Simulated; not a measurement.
InP built on the wurtzite prototype at its r2SCAN geometry, run in a plane-wave code at 3 levels of theory. No spin polarisation. The prototype was imposed, so other structures may be more stable.

The LDA input:
```yaml
crystal:
  lattice:
    - [4.1702584627, 0.0, 0.0]
    - [-2.0851292313, 3.611549769, 0.0]
    - [0.0, 0.0, 6.8448795251]
  atoms:
    - { symbol: In, position: [0.3333333333, 0.6666666667, 0.0002475821] }
    - { symbol: In, position: [0.6666666667, 0.3333333333, 0.5002475821] }
    - { symbol: P, position: [0.3333333333, 0.6666666667, 0.3747524179] }
    - { symbol: P, position: [0.6666666667, 0.3333333333, 0.8747524179] }
kpoints:
  mp_grid: { grid: [12, 12, 4] }
  band_path:
    path:
      - [0.0, 0.0, 0.0]
      - [0.5, 0.0, 0.0]
      - [0.3333333333, 0.3333333333, 0.0]
      - [0.0, 0.0, 0.5]
      - [0.5, 0.0, 0.5]
      - [0.3333333333, 0.3333333333, 0.5]
    npoints: 1
hamiltonian:
  xc: lda
scf:
  occupations: { method: fixed }
  n_extra_bands: 5
output:
  forces: true
  stress: true
  eigenvalues: true
```

Main results, then, where recorded, the levels near the gap in eV from the Fermi energy (columns number the bands from 0), one row a point of the path (Γ, M, K, A, L, H):
```
Crystal: 4 atoms, lattice volume = 103.091 Å³
Symmetry: 12 space group operations
Space group: P63mc (ITA 186)
```
```
Basis set: ecut = 420 eV, 1985 PW (Γ)
k-points: 57 of 576 (time reversal used)
SCF converged after 7 iterations
Free energy (F): -12367.046708 eV
Fermi energy:    6.487746 eV
--- Forces (eV/Å), atoms counted from 1 ---
  atom   1  In      0.00000      0.00000    -0.00944
  atom   2  In      0.00000      0.00000    -0.00944
  atom   3  P       0.00000      0.00000      0.00944
  atom   4  P       0.00000      0.00000      0.00944
--- Stress (GPa, compression-positive) ---
       -2.723943       0.000000       0.000000
        0.000000      -2.723943       0.000000
        0.000000       0.000000      -2.665639
  P = ⅓ Tr σ = -2.7045 GPa (-27.045 kbar)
```
```tsv
band_13	band_14	band_15	band_16	band_17	band_18	band_19	band_20
-1.020	-1.020	-0.111	0.000	0.000	0.410	1.005	3.819
-4.940	-3.473	-2.308	-1.955	-0.996	1.695	2.341	3.545
-5.318	-3.868	-2.538	-2.538	-2.302	2.471	4.102	4.102
-3.547	-0.563	-0.563	-0.563	-0.563	1.572	1.572	4.426
-5.738	-1.809	-1.809	-1.743	-1.743	1.582	1.582	3.180
-5.722	-3.224	-3.224	-1.446	-1.446	2.360	2.360	4.517
```

The LDA gap is direct at Γ: 0.41 eV.

HSE06. Against the first input these blocks differ (the band path and keys that only write files left aside):
```yaml
kpoints:
  mp_grid: { grid: [6, 6, 4] }
hamiltonian:
  xc: hse06
```

```
Basis set: ecut = 420 eV, 1985 PW (Γ)
k-points: 21 of 144 (time reversal used)
Exchange kernel: α = 0.2500, screened, ω = 0.2079 Å⁻¹, Wigner–Seitz truncation, v(0) = 1046.8458 eV·Å³, q-mesh 6×6×4
hybrid outer 1: dexx = +1.280e-2 eV, tail = 1.45e-5 eV
hybrid outer 2: dexx = +3.076e-7 eV, tail = 5.88e-9 eV, Δε = 1.55e-3 eV, ΔF = 8.42e-4 eV/Å
hybrid SCF converged: 2 outer / 11 inner (+3 warm-up)
Free energy (F): -12717.004554 eV
Fermi energy:    6.335171 eV
--- Forces (eV/Å), atoms counted from 1 ---
  atom   1  In      0.00000      0.00000    -0.00847
  atom   2  In      0.00000      0.00000    -0.00847
  atom   3  P       0.00000      0.00000      0.00847
  atom   4  P       0.00000      0.00000      0.00847
--- Stress (GPa, compression-positive) ---
       -0.194769       0.000000       0.000000
        0.000000      -0.194769       0.000000
        0.000000       0.000000      -0.292158
  P = ⅓ Tr σ = -0.2272 GPa (-2.272 kbar)
```
```tsv
band_13	band_14	band_15	band_16	band_17	band_18	band_19	band_20
-1.101	-1.101	-0.110	0.000	0.000	1.418	1.922	4.757
-5.238	-3.721	-2.491	-2.053	-1.076	2.527	3.311	4.381
-5.615	-4.146	-2.714	-2.714	-2.472	3.255	5.228	5.228
-3.707	-0.604	-0.604	-0.604	-0.604	2.532	2.532	5.382
-6.121	-1.921	-1.921	-1.876	-1.876	2.447	2.447	4.044
-6.078	-3.448	-3.448	-1.555	-1.555	3.280	3.280	5.430
```

With HSE06 the gap is 1.42 eV and direct, at Γ. The mean stress, -0.2 GPa, is small, and the program warns that its thresholds are loose for a hybrid's stress.

PBE0. Against the first input these blocks differ (the band path and keys that only write files left aside):
```yaml
kpoints:
  mp_grid: { grid: [6, 6, 4] }
hamiltonian:
  xc: pbe0
```

```
Basis set: ecut = 420 eV, 1985 PW (Γ)
k-points: 21 of 144 (time reversal used)
hybrid outer 1: dexx = +2.040e-2 eV, tail = 2.41e-5 eV
hybrid outer 2: dexx = +1.153e-6 eV, tail = 9.56e-9 eV, Δε = 1.65e-3 eV, ΔF = 1.11e-3 eV/Å
hybrid SCF converged: 2 outer / 11 inner (+3 warm-up)
Free energy (F): -12715.957420 eV
Fermi energy:    6.001543 eV
--- Forces (eV/Å), atoms counted from 1 ---
  atom   1  In      0.00000      0.00000    -0.00784
  atom   2  In      0.00000      0.00000    -0.00784
  atom   3  P       0.00000      0.00000      0.00784
  atom   4  P       0.00000      0.00000      0.00784
--- Stress (GPa, compression-positive) ---
       -0.408844       0.000000       0.000000
        0.000000      -0.408844       0.000000
        0.000000       0.000000      -0.502496
  P = ⅓ Tr σ = -0.4401 GPa (-4.401 kbar)
```
```tsv
band_13	band_14	band_15	band_16	band_17	band_18	band_19	band_20
-1.121	-1.121	-0.103	0.000	0.000	2.018	2.564	5.437
-5.328	-3.802	-2.538	-2.103	-1.100	3.184	3.980	5.058
-5.707	-4.238	-2.777	-2.777	-2.533	3.905	5.943	5.943
-3.784	-0.618	-0.618	-0.618	-0.618	3.177	3.177	6.070
-6.222	-1.956	-1.956	-1.915	-1.915	3.095	3.095	4.717
-6.176	-3.530	-3.530	-1.583	-1.583	3.946	3.946	6.112
```

PBE0 gives a direct gap of 2.02 eV at Γ. At this geometry PBE0 finds -0.4 GPa, compression counted positive: its own equilibrium volume is smaller. (The program warns that its thresholds are loose for a hybrid's stress.)

Small level splittings and stresses of the hybrids carry the error of their coarser meshes.

Totals of different functionals can't be compared.

No spin-orbit coupling is included; it can move band edges with weight on the heavy atoms by tenths of an eV.

The meshes of the hybrids are coarse, so their gaps aren't converged to the digits shown.

Wall-clock times with 4 atoms in the input: LDA single point, 8.2 s; PBE relaxation, 9.4 s; PBE band structure, 13 s; r2SCAN relaxation, 28 s; PBE0 single point, 2.6 min; HSE06 single point, 2.6 min. They ran on 2 threads of Arm Neoverse V1. Launch command: `dft run input.yaml --threads 2 --pin off --max-ram 2211MiB --backend cpu --events-out ev --progress --plain --runs-dir out`. The times give a sense of scale, and aren't a controlled comparison. The hosts were shared, so the times are rough. The program was a development build.
